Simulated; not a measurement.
The elements of this relaxed trial crystal are hidden behind letters.

```
lattice vectors (Å)
   2.9395    0.0000    0.0000
  -1.4698    2.5457    0.0000
   0.0000    0.0000   11.3035
fractional positions
X 0.0000 0.0000 0.5000
Z 0.0000 0.0000 0.7476
Z 0.0000 0.0000 0.0000
Z 0.0000 0.0000 0.2524
Q 0.6667 0.3333 0.8755
Q 0.6667 0.3333 0.1245
Q 0.6667 0.3333 0.3712
Q 0.6667 0.3333 0.6288
```

Method: DFT PBE, scalar-relativistic, plane waves, PAW. The final run on the 8-atom cell used 420 eV, a Γ-centred 12×12×4 mesh, 0.10 eV smearing and collinear spin.

```
Space group                                : P-6m2 (No. 187)
Conventional cell                          : a = 2.940 Å, c = 11.303 Å
Volume per atom                            : 10.57 Å³
Density                                    : 12.71 g/cm³
Energy over the elements                   : −0.15 eV/atom
Gap on the 12×12×4 mesh of the 8-atom cell : 0 eV (a metal)
Net moment per atom                        : 0.07 μB
```

Energies are uncorrected and count from the elements' standard states at the same level.

Question: X is a d-block element of period 4, Z is a d-block element of period 6 and Q is a p-block element of period 2. Which elements are they?

Answer: X = Ti, Z = W, Q = C, so the formula is TiW3C4. Density times volume gives a mean mass of 12.71 × 10.57/1.6605 = 80.9 u per atom, and this set has 80.9 u. Around Ti lie 6 C at 2.24 Å, 2 W at 2.80 Å and 6 Ti at 2.94 Å; around W on a site of symmetry 3m lie 6 C at 2.16–2.23 Å, 1 Ti at 2.80 Å and 7 W at 2.85–2.94 Å; C on its first site is surrounded by 6 W at 2.20–2.23 Å; 2 more sites not described. Other sets within the hints have nearly the same mass, so mass alone doesn't settle it; this one was computed.

These runs have no spin–orbit coupling, which can matter for W. Another magnetic order may lie lower. A structure relaxed within its symmetry needn't be a true minimum.

Wall time of the runs with 8 atoms in the input, where recorded: PBE single point (2 runs), 5.6 to 18 s each; PBE cell relaxation (2 runs), 50 s to 6 min each. They ran on one thread of Arm Neoverse V2. Launch command: `dft run input.yaml --threads 1 --pin off --max-ram 2560MiB --backend cpu --events-out ev --progress --plain --runs-dir out`. Each time covers all that its run computed. The hosts were shared, and the program was a development build.
